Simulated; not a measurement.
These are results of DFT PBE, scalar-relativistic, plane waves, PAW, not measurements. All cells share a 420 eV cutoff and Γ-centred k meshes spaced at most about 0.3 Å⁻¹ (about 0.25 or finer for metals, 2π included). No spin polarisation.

All energies are static (0 K, no zero-point motion).

Compare these two cells of La5N2, each relaxed at this level.

A.

```yaml
crystal:
  lattice:
    - [3.72156, 0.00000, 0.00000]
    - [-1.86078, 3.22297, 0.00000]
    - [0.00000, 0.00000, 15.98907]
  atoms:
    - { symbol: La, position: [0.00000, 0.00000, 0.00000] }
    - { symbol: La, position: [0.66667, 0.33333, 0.81720] }
    - { symbol: La, position: [0.33333, 0.66667, 0.18280] }
    - { symbol: La, position: [0.66667, 0.33333, 0.40914] }
    - { symbol: La, position: [0.33333, 0.66667, 0.59086] }
    - { symbol: N, position: [0.66667, 0.33333, 0.10398] }
    - { symbol: N, position: [0.33333, 0.66667, 0.89602] }
```

B.

```yaml
crystal:
  lattice:
    - [-1.90952, 1.90952, 12.78765]
    - [1.90952, -1.90952, 12.78765]
    - [1.90952, 1.90952, -12.78765]
  atoms:
    - { symbol: La, position: [0.20272, 0.20272, 0.00000] }
    - { symbol: La, position: [0.79729, 0.79729, 0.00000] }
    - { symbol: La, position: [0.39476, 0.39476, 0.00000] }
    - { symbol: La, position: [0.60524, 0.60524, 0.00000] }
    - { symbol: La, position: [0.00000, 0.00000, 0.00000] }
    - { symbol: N, position: [0.70039, 0.70039, 0.00000] }
    - { symbol: N, position: [0.29961, 0.29961, 0.00000] }
```

Question: Which is lower in energy, and by how much?

Answer: A is lower, by 14 meV/atom. A has space group P-3m1 (No. 164), 27.4 Å³/atom and no gap on its mesh; B has space group I4/mmm (No. 139), 26.6 Å³/atom and no gap. Counting La atoms around N (those within 1.25 times the shortest such distance or 1.15 times the sum of covalent radii, 1.27 where that leaves under three; a plus sign parts nearer from farther groups), A has N 3+3 and B has N 6. Both come from invented guesses.

The k mesh leaves some 4 meV/atom of noise in the energy of each metallic cell. In P-3m1, I4/mmm an odd number of electrons in the primitive cell allows no gap without spin; a larger cell or a magnetic state could open one. Cells relaxed within their symmetry can be saddle points.
